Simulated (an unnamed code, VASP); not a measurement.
## Two plane-wave programs on SnGe

```
Sn Ge
1.0
     3.69793    0.00000    0.00000
     0.00000    3.69793    0.00000
     0.00000    0.00000    3.69793
Sn Ge
1 1
Direct
  0.00000 0.00000 0.00000
  0.50000 0.50000 0.50000
```

The cell comes from a database or a generator and needn't be the stable form of this composition.

Alike in both runs: task single point; functional PBE; k mesh 6 × 6 × 6; occupations gaussian, width 0.05 eV; no spin polarisation.

|  | VASP | unnamed code |
| --- | --- | --- |
| version | VASP 6.6.1 | unnamed code |
| potentials or method | VASP PAW PBE potentials, release 64 (Sn_d, Ge_d) | scalar-relativistic, plane waves, PAW |
| plane-wave cutoff (eV) | 520 | 420 |
| valence electrons in the cell | 28 | 28 |

VASP gave:

```
gap on the k mesh at the Fermi level (eV) : none
pressure (GPa)                            : -3.8
```

Question: Estimate the unnamed code's values.

Answer: gap on the k mesh at the Fermi level (eV): none; pressure (GPa): -3.7.

A gap of «none» marks a metal or a gap that the smearing closes.

How long it took:

|  | VASP | unnamed code |
| --- | --- | --- |
| wall time | not given | 3.4 s |
| run on | 1 core | 1 thread |
| processor | Intel Xeon 6975P-C (Granite Rapids) | Arm Neoverse N1 |
| launch command | `mpirun -np 1 vasp_std > vasp.out` | `dft run input.yaml --threads 1 --pin off --max-ram 1228MiB --backend cpu --events-out ev --progress --plain --runs-dir out` |

Each time is that of a single run on a shared host, so it is rough. A time includes anything else that the run computed. The unnamed code was a development build. These times show the scale of the cost.
